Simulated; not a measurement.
The calculation used an electronic-structure code, DFT PBE, scalar-relativistic, plane waves, PAW. All cells share a 420 eV cutoff and Γ-centred k meshes spaced at most about 0.3 Å⁻¹ (about 0.25 or finer for metals, 2π included). No spin polarisation.

Temperature and zero-point effects are left out.

Compare these two cells of Te2O, each relaxed at this level.

A.

```
CELL_PARAMETERS angstrom
1.88322 1.08728 6.26852
-1.88322 1.08728 6.26852
0.00000 -2.17456 6.26852
ATOMIC_POSITIONS crystal
Te 0.24279 0.24279 0.24279
Te 0.47070 0.47070 0.47070
O 0.95320 0.95320 0.95320
```

B.

```
CELL_PARAMETERS angstrom
3.37030 0.00000 0.00000
-1.68515 2.91877 0.00000
0.00000 0.00000 7.20410
ATOMIC_POSITIONS crystal
Te 0.00000 0.00000 0.28255
Te 0.00000 0.00000 0.71745
O 0.00000 0.00000 0.00000
```

Task: Which is lower in energy, and by how much?

Result: A is lower, by 184 meV/atom. A has space group R3m (No. 160), 25.7 Å³/atom and a gap of 0.86 eV on its mesh; B has space group P6/mmm (No. 191), 23.6 Å³/atom and no gap. Counting O atoms around Te (those within 1.25 times the shortest such distance or 1.15 times the sum of covalent radii, 1.27 where that leaves under three; a plus sign parts nearer from farther groups; the shortest distance is added where it exceeds 1.18 times the sum of covalent radii; a slash parts the counts of unlike sites), A has Te 3/3+3 from 3.5 Å and B has Te 1. A holds Te–Te nets (shortest 2.94 Å); in B the shortest Te–Te distance is 3.13 Å, near bonding range too. In A, Te on its first site has 3 O at 2.32 Å and 3 Te at 2.94 Å; Te on its second site has 3 Te at 2.94 Å; around O lie 3 Te at 2.32 Å. In B, Te has 1 O at 2.04 Å; O has 2 Te at 2.04 Å. Both come from invented guesses. The lowest form computed isn't among them: it has space group P4/nmm (No. 129), 26.8 Å³/atom and lies 16 meV/atom below the best shown.

Weakly bound directions are ill-defined at this level, which has no dispersion term (R3m), and this can change margins and order among such cells. These runs have no spin–orbit coupling, which can matter for Te. Kohn–Sham gaps at this level usually fall short of measured ones. The missing spin–orbit coupling can work the other way here. Cells relaxed within their symmetry can be saddle points. Some types were kept out of the candidates beforehand, so the set may lack a known form.
